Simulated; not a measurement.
Rb₂S in the antifluorite structure, relaxed with r2SCAN: 6 runs in a PAW code, each a calculation of independent-particle optics. The symmetry is Fm-3m (No. 225, cubic); conventional cell a = 7.769 Å, 39.08 Å³ an atom. Around S lie 8 Rb at 3.36 Å; around Rb lie 4 S at 3.36 Å. Non-magnetic throughout; all numbers are computed.

```
CELL_PARAMETERS angstrom
0.00000 3.88448 3.88448
3.88448 0.00000 3.88448
3.88448 3.88448 0.00000
ATOMIC_POSITIONS crystal
S 0.00000 0.00000 0.00000
Rb 0.25000 0.25000 0.25000
Rb 0.75000 0.75000 0.75000
```

On meshes this coarse, single peaks can be features of the mesh. No local fields, no excitons; the zone sum runs over the cells of the mesh, and ε∞ includes the bands left out of the spectrum. Up to four peaks are listed, those above 15 % of the tallest and inside the complete range; the four can differ from row to row. Rows marked drawn have settings drawn at random (some not listed).

| functional | k mesh | broadening (eV) | scissors (eV) | range (eV) | settings | direct gap on the mesh before scissors (eV) | ε∞ xx | ε∞ yy | ε∞ zz | complete up to (eV) | tallest peaks of mean ε₂ (eV) |
| --- | --- | --- | --- | --- | --- | --- | --- | --- | --- | --- | --- |
| PBE | 6×6×6 | 0.1 | 0.00 | 0–14 | chosen | 2.39 | 3.61 | 3.61 | 3.61 | 14.0 | 3.90 5.05 7.30 7.90 |
| r2SCAN | 6×6×6 | 0.1 | 0.00 | 0–14 | chosen | 2.73 | 3.31 | 3.31 | 3.31 | 14.0 | 4.05 5.60 8.50 8.90 |
| LDA | 6×6×6 | 0.1 | 0.00 | 0–14 | chosen | 2.11 | 3.86 | 3.86 | 3.86 | 14.0 | 3.70 4.85 7.10 7.80 |
| PBE | 6×6×6 | 0.1 | 0.91 (to HSE06) | 0–14 | chosen | 2.39 | 3.27 | 3.27 | 3.27 | 14.0 | 4.80 5.95 8.20 8.80 |
| PBE+SOC | 6×6×6 | 0.1 | 0.00 | 0–14 | chosen | 2.36 | 3.62 | 3.62 | 3.62 | 14.0 | 3.90 5.05 7.30 7.90 |
| r2SCAN | 4×4×4 | 0.25 | 0.30 | 0–20 | drawn | 2.73 | 3.21 | 3.21 | 3.21 | 20.0 | 4.30 5.95 8.80 16.35 |

The fundamental gap is indirect (2.02 eV with PBE on 6×6×6); the table holds the direct one.

Only the levels marked +SOC include spin-orbit coupling.

Timing: 6 timed runs behind this (inputs of 3 atoms) took 16 s to 2.9 min of wall time each (median 17 s), on 4 threads of Arm Neoverse N1. Launch command: `dft run input.yaml --threads 4 --pin off --max-ram 3686MiB --backend cpu --events-out ev --progress --plain --runs-dir out`. The hosts were shared, so the times are rough. The program was a development build.
